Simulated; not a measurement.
Trial structures of InAsS3: starts and ends

Method: DFT PBE, scalar-relativistic, plane waves, PAW. Settings: cutoff 420 eV, Γ-centred meshes spaced at most about 0.3 Å⁻¹, and about 0.25 Å⁻¹ or finer for metals (2π included), Gaussian smearing. No spin polarisation in the final relaxations.

Each guess was relaxed in cell and atoms at zero pressure, within the symmetry of its start. Temperature and zero-point effects are left out. Coordination counts S atoms around As and In (those within 1.25 times the shortest such distance or 1.15 times the sum of covalent radii; a plus sign parts nearer from farther groups; the shortest distance is added where it is long for a bond).

```csv
guess,made from,start group,V start (Å³/atom),end group,V end (Å³/atom),coordination at the end,gap on mesh (eV),E over the lowest end (meV/atom)
1,NdCoSi3 type,I4mm,23.1,I4mm,30.0,"In 4, As 1+4",0,62
2,YbRh3C type,Pm-3m,22.1,Pm-3m (cubic perovskite),22.2,"In 12 from 3.4 Å, As 6",0,244
3,TlZnF3 type,P4mm,20.6,?,?,?,?,?
4,KIO3 type,R3m,19.5,R3m,33.3,"In 3, As 3",0.16,0
```

Guess 3 as it starts:

```
CELL_PARAMETERS angstrom
4.68570 0.00000 0.00000
0.00000 4.68570 0.00000
0.00000 0.00000 4.68297
ATOMIC_POSITIONS crystal
In 0.50000 0.50000 0.49873
As 0.00000 0.00000 0.99597
S 0.50000 0.00000 0.49768
S 0.00000 0.50000 0.49768
S 0.50000 0.50000 0.99841
```

Q: Fill in the missing row: what does this guess relax into, and where does it rank?

A: It ends in space group P4mm (No. 99), with a = 4.543 Å, c = 6.185 Å, 25.5 Å³/atom and no gap. It lies 20 meV/atom over the lowest end, above guess 4 and below guess 1. Counting S atoms around As and In, this end has In 1+4, As 4 and the lowest (guess 4) has In 3, As 3.

```cif
data_structure
_symmetry_space_group_name_H-M 'P 1'
_symmetry_Int_Tables_number 1
_cell_length_a 4.5433
_cell_length_b 4.5433
_cell_length_c 6.1848
_cell_angle_alpha 90.000
_cell_angle_beta 90.000
_cell_angle_gamma 90.000
_cell_volume 127.67
loop_
_atom_site_label
_atom_site_type_symbol
_atom_site_fract_x
_atom_site_fract_y
_atom_site_fract_z
_atom_site_occupancy
In1 In 0.50000 0.50000 0.41037 1
As1 As 0.00000 0.00000 0.80647 1
S1 S 0.50000 0.00000 0.62236 1
S2 S 0.00000 0.50000 0.62236 1
S3 S 0.50000 0.50000 0.02692 1
```

The zero of energy is the elements' standard structures at the same level; no fitted shifts are applied.

Q: Is the lowest end bound against the elements?

A: Yes: its formation energy is −0.023 eV/atom. The formation energy is too near zero to say whether this cell lies below the elements.

No dispersion correction is applied, so the spacing and binding between layers, chains or molecules are poorly described (R3m, P4mm, I4mm), and this can change margins and order among such cells. Kohn–Sham gaps at this level usually fall short of measured ones. The zero gap of P4mm, I4mm may come from the functional, which often closes small gaps. The reference forms of As and S are held partly by dispersion forces, which this level lacks. Cells relaxed within their symmetry can be saddle points. A lower structure may well exist outside this small set. Some structure types and database cells were kept out of the candidates from the start, so a known form may be missing.

Time and hardware: 4 of the runs behind this (PBE cell relaxation; inputs of 5 atoms) took 50 s to 3.6 min of wall time each, on one thread of Intel Xeon at 2.7 GHz. Launch command: `dft run input.yaml --threads 1 --pin off --max-ram 2560MiB --backend cpu --events-out ev --progress --plain --runs-dir out`. The hosts were shared with other jobs. The program was a development build.
